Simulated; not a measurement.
**Sb3P: from a trial structure to a relaxed crystal**

These are results of DFT PBE, scalar-relativistic, plane waves, PAW, not measurements. Cutoff 420 eV, Γ-centred k mesh, Gaussian smearing, no spin polarisation in the final step.

The start puts Sb3P on the A15 structure type (Pm-3n, No. 223), with P in place of Si, Sb in place of Cr, at a guessed volume.

```
Sb P
1.0
     5.93443    0.00000    0.00000
     0.00000    5.93443    0.00000
     0.00000    0.00000    5.93443
Sb P
6 2
Direct
  0.00000 0.50000 0.25000
  0.00000 0.50000 0.75000
  0.25000 0.00000 0.50000
  0.75000 0.00000 0.50000
  0.50000 0.75000 0.00000
  0.50000 0.25000 0.00000
  0.00000 0.00000 0.00000
  0.50000 0.50000 0.50000
```

Cell and atoms relax at zero pressure; the relaxation can't lower the symmetry of the start.

Formation energies are uncorrected and refer to the elements' standard structures at the same level.

**Question.** What does it relax into?

**Answer.** It keeps Pm-3n (No. 223). The result has the A15 structure. Conventional cell: a = 5.838 Å. Around Sb lie 2 Sb at 2.92 Å, 4 P at 3.26 Å and 8 Sb at 3.58 Å; P is coordinated by 12 Sb at 3.26 Å.

```cif
data_structure
_symmetry_space_group_name_H-M 'Pm-3n'
_symmetry_Int_Tables_number 223
_cell_length_a 5.8380
_cell_length_b 5.8380
_cell_length_c 5.8380
_cell_angle_alpha 90.000
_cell_angle_beta 90.000
_cell_angle_gamma 90.000
_cell_volume 198.97
loop_
_atom_site_label
_atom_site_type_symbol
_atom_site_symmetry_multiplicity
_atom_site_Wyckoff_symbol
_atom_site_fract_x
_atom_site_fract_y
_atom_site_fract_z
_atom_site_occupancy
Sb1 Sb 6 c 0.00000 0.50000 0.25000 1
P1 P 2 a 0.00000 0.00000 0.00000 1
```

**Question.** What are its volume, energy, density and gap?

**Answer.** The volume per atom is 24.87 Å³, the density is 6.61 g/cm³ and the energy over the elements is 0.61 eV/atom. The gap on the 6×6×6 mesh is 0 eV (a metal).

The final run used a 6×6×6 mesh on its 8-atom cell and 0.10 eV smearing. The k mesh leaves about 4 meV/atom of noise in metals. Spin–orbit coupling is left out. Symmetry constrained the relaxation, so the result can be a saddle point.

Cost: 2 runs of about 1.8 core-minutes in all, on Arm Neoverse V1 (shared hosts).